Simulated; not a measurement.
The calculation used an electronic-structure code, DFT PBE, scalar-relativistic, plane waves, PAW. All cells share a 420 eV cutoff and Γ-centred k meshes spaced at most about 0.3 Å⁻¹ (about 0.25 or finer for metals, 2π included). No spin polarisation.

Temperature and zero-point effects are left out.

Two relaxed structures of Hf4Ge2W:

A.

```yaml
crystal:
  lattice:
    - [4.41895, 0.00000, 0.00000]
    - [0.00000, 4.41895, 0.00000]
    - [0.00000, 0.00000, 7.19583]
  atoms:
    - { symbol: Hf, position: [0.00000, 0.50000, 0.24376] }
    - { symbol: Hf, position: [0.50000, 0.00000, 0.24376] }
    - { symbol: Hf, position: [0.00000, 0.50000, 0.75624] }
    - { symbol: Hf, position: [0.50000, 0.00000, 0.75624] }
    - { symbol: Ge, position: [0.50000, 0.50000, 0.00000] }
    - { symbol: Ge, position: [0.50000, 0.50000, 0.50000] }
    - { symbol: W, position: [0.00000, 0.00000, 0.50000] }
```

B.

```yaml
crystal:
  lattice:
    - [-1.73523, 1.73523, 11.03876]
    - [1.73523, -1.73523, 11.03876]
    - [1.73523, 1.73523, -11.03876]
  atoms:
    - { symbol: Hf, position: [0.42987, 0.42987, 0.00000] }
    - { symbol: Hf, position: [0.57013, 0.57013, 0.00000] }
    - { symbol: Hf, position: [0.70845, 0.70845, 0.00000] }
    - { symbol: Hf, position: [0.29155, 0.29155, 0.00000] }
    - { symbol: Ge, position: [0.13855, 0.13855, 0.00000] }
    - { symbol: Ge, position: [0.86145, 0.86145, 0.00000] }
    - { symbol: W, position: [0.00000, 0.00000, 0.00000] }
```

Question: Which would you expect to be lower, and how large is the difference?

Answer: B is lower, by 105 meV/atom. A has space group P4/mmm (No. 123), 20.1 Å³/atom and no gap on its mesh; B has space group I4/mmm (No. 139), 19.0 Å³/atom and no gap. Counting Hf or W atoms around Ge (for each partner element, those within 1.25 times its shortest distance or 1.15 times the sum of covalent radii, where it is the nearest in units of that sum or under 1.3; a plus sign parts groups by distance over the sum of covalent radii; a slash parts the counts of unlike sites), A has Ge 8/8+4 and B has Ge 10. The denser one is the lower, and pressure would at first widen the difference. Both come from invented guesses.

Spin–orbit coupling, which can matter for Hf and W, is left out. Cells relaxed within their symmetry can be saddle points.
